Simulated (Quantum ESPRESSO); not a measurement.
Set up this calculation in Quantum ESPRESSO 7.5, as the native input.

| Item | Value |
| --- | --- |
| Task | single point |
| Functional | optB86b-vdW |
| Potentials or basis | SSSP 1.3 efficiency PBE |
| Cutoff | 748 eV |
| Density cutoff | 5987 eV |
| k mesh | 10 × 10 × 1 |
| Occupations | cold, width 0.15 eV |
| Spin | collinear spin, ferromagnetic start |
| Starting moments | [1.0, 1.0, 1.0, 1.0, 0.0, 0.0] μB |
| Mixing beta | 0.3 |
| Most SCF iterations | 120 |
| SCF threshold | 1.2e-09 Ry |

Slab: Ni2C, a slab with vacuum.

```
CELL_PARAMETERS angstrom
2.49200 0.00000 0.00000
-1.24600 2.15814 0.00000
0.00000 0.00000 21.05200
ATOMIC_POSITIONS crystal
Ni 0.00000 0.00000 0.30876
Ni 0.33333 0.66667 0.40538
Ni 0.66667 0.33333 0.50200
Ni 0.00000 0.00000 0.59861
C 0.00000 0.00000 0.69124
C 0.33333 0.66667 0.69124
```

The cell was built by a generator and needn't be a form met in nature.

One way to write it, as run:

pw.in

```
&CONTROL
  calculation = 'scf'
  prefix = 'pwscf'
  outdir = './tmp'
  pseudo_dir = './pseudo'
  tprnfor = .true.
  tstress = .true.
  disk_io = 'nowf'
/
&SYSTEM
  ibrav = 0
  nat = 6
  ntyp = 2
  ecutwfc = 55
  ecutrho = 440
  nbnd = 55
  input_dft = 'vdw-df-ob86'
  occupations = 'smearing'
  smearing = 'mv'
  degauss = 0.0110248
  nspin = 2
  starting_magnetization(1) = 0.0556
  starting_magnetization(2) = 0
/
&ELECTRONS
  conv_thr = 1.2d-09
  electron_maxstep = 120
  mixing_beta = 0.3
/
ATOMIC_SPECIES
Ni    58.6934 ni_pbe_v1.4.uspp.F.UPF
C     12.0110 C.pbe-n-kjpaw_psl.1.0.0.UPF
CELL_PARAMETERS angstrom
   2.4920000000    0.0000000000    0.0000000000
  -1.2460000000    2.1581353062    0.0000000000
   0.0000000000    0.0000000000   21.0520000000
ATOMIC_POSITIONS crystal
Ni     0.0000000000    0.0000000000    0.3087592628
Ni     0.3333333333    0.6666666667    0.4053771613
Ni     0.6666666667    0.3333333333    0.5019950599
Ni     0.0000000000    0.0000000000    0.5986129584
C      0.0000000000    0.0000000000    0.6912407372
C      0.3333333333    0.6666666667    0.6912407372
K_POINTS automatic
10 10 1 0 0 0
```

Potentials or basis: SSSP 1.3 efficiency PBE.

Run with:

```bash
$ OMP_NUM_THREADS=1 pw.x -in pw.in > pw.out
```

Results of the run:

* Largest force: 1.143 eV/Å
* Band gap on the k mesh: none (metal or under the smearing width)
* Net moment: 2.58 μB per cell
* Absolute moment: 2.97 μB per cell
* Site moments: Ni +0.73, +0.75, +0.69, +0.50; C -0.01, +0.03 μB
* Valence electrons inside the program's atomic spheres: Ni 15.39, 15.45; C 1.76, 1.73

Caveat: the potentials were made for another functional, which shifts forces and pressure.

Wall time 17 min on 1 thread of Intel(R) Xeon(R) Platinum 8375C CPU @ 2.90GHz (Ice Lake), with other jobs on the host, peak memory 0.63 GiB.
